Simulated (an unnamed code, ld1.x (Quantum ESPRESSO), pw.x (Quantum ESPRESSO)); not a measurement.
**phosphorus: does the PAW potential hold in the solid?**

- Element: P
- Generator: ld1.x (Quantum ESPRESSO) 7.5
- Type: PAW
- Functional: PBEsol
- Relativity: scalar-relativistic
- Frozen core: [Ne]
- Valence charge: 5
- Reference configuration: 3s2 3p2 (charge +1)
- Partial waves: 3s (bound): rcut 1.25, rcutus 1.50 bohr; 3s channel at -0.15 Ry: rcut 1.25, rcutus 1.50 bohr; 3p (bound): rcut 1.45, rcutus 1.60 bohr; 3p channel at 2.95 Ry: rcut 1.45, rcutus 1.60 bohr
- Local potential: all-electron potential smoothed inside 1.35 bohr (lloc = -1)
- Core correction: Bessel-smoothed model core, default radius (core density twice the valence density)
- Augmentation charge: PSQ, inside the norm-conserving radii

Atomic tests: cutoffs needed: 15 Ry and 25 Ry (the cutoffs (Ry, on a coarse ladder) from which the occupation-weighted sum of valence levels, in a spherical-Bessel basis at the reference potential, stays within 10 and 1 mRy of its value at 400 Ry); ghost test: no extra level below or beside the all-electron valence levels (s, p, d, f tested) (spherical-Bessel basis up to 400 Ry, 20 bohr box); largest excitation error: -124 meV (all-electron minus pseudo) for 3s1 3p0, out of 7 test configurations.

Crystal test: diamond P in pw.x 7.5, no spin, 9³ k-points, Fermi–Dirac smearing 0.01 Ry, cutoffs 40/320 Ry. The reference is all-electron LAPW (unnamed code) with the same functional, mesh and smearing; V0 and B0 come from Birch–Murnaghan fits to the pressures at five volumes. Errors are pseudo minus all-electron; Δ is the rms difference of the E(V) curves that follow from these fits, minima aligned, over ±6 % about the mean V0. Mesh and smearing are coarse, so the numbers serve the comparison and aren't converged zero-temperature values; the lattice is a test structure that the element need not adopt.

| V (Å³/atom) | P all-electron (GPa) | P pseudo (GPa) |
| --- | --- | --- |
| 18.573 | 2.39 | 6.43 |
| 19.061 | 1.03 | 4.72 |
| 19.550 | -0.20 | 3.16 |
| 20.039 | -1.32 | 1.74 |
| 20.527 | -2.35 | 0.44 |

All-electron: a0 = 5.380 Å (V0 = 19.47 Å³/atom), B0 = 47.6 GPa.

Pseudopotential: mean pressure error (GPa): +3.38. The pressure does not cross zero within the volumes sampled, so no fit is given. This is a poor potential for the solid.

Task: At the middle volume, how do free energy and pressure move when the wave cutoff is lowered (ecutrho held at 320 Ry)?

Result:

```json
{"cutoff (Ry)": "18", "shift of F (meV/atom)": "+37.4", "shift of P (GPa)": "-0.42"}
{"cutoff (Ry)": "24", "shift of F (meV/atom)": "+18.0", "shift of P (GPa)": "-0.07"}
{"cutoff (Ry)": "32", "shift of F (meV/atom)": "+4.5", "shift of P (GPa)": "-0.15"}
```

The run at the middle volume (35 k-points, 7 iterations) took about 6 s on one core of a shared host (Neoverse-V1, 32 threads, 247 GiB, load 31).
